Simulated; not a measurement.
# Single point on AsF₃

System: AsF₃ placed on the sites of a small cell holding one bonded unit (a generated, not necessarily known, phase), then sheared and rattled.

Level of theory: PBE (full-potential LAPW, scalar relativity, no spin–orbit coupling, point nuclei). Brillouin zone: 2×2×2 (half-step shift), Fermi–Dirac smearing of 0.15 eV; a denser mesh would shift the values. In metals such a mesh can move stress, forces and moments by their own size. Spin-restricted. Loosely bonded atoms or small units may carry spin, which this run forbids.

```
As F
1.0
     0.12786    3.33607    3.31368
     3.34009    0.14722    3.29431
     3.43194    3.40856    0.05538
As F
1 3
Direct
  0.68078 0.14275 0.62155
  0.02435 0.70148 0.50372
  0.71966 0.55346 0.20708
  0.19673 0.22933 0.96695
```

```json
{"atom": "As1", "Fx (eV/Å)": "0.312", "Fy (eV/Å)": "0.635", "Fz (eV/Å)": "0.680"}
{"atom": "F2", "Fx (eV/Å)": "1.670", "Fy (eV/Å)": "-2.078", "Fz (eV/Å)": "-0.106"}
{"atom": "F3", "Fx (eV/Å)": "1.691", "Fy (eV/Å)": "0.199", "Fz (eV/Å)": "-2.200"}
{"atom": "F4", "Fx (eV/Å)": "-3.673", "Fy (eV/Å)": "1.244", "Fz (eV/Å)": "1.627"}
```

Stress (GPa; xx, yy, zz, yz, xz, xy; compression positive): -2.63, 3.97, -3.89, 1.59, 0.09, 1.15.

| Property | Result |
| --- | --- |
| All-electron E − TS, for this scheme | -69677.815 eV |
| Pressure | -0.85 GPa |
| Largest force | 4.206 eV/Å |
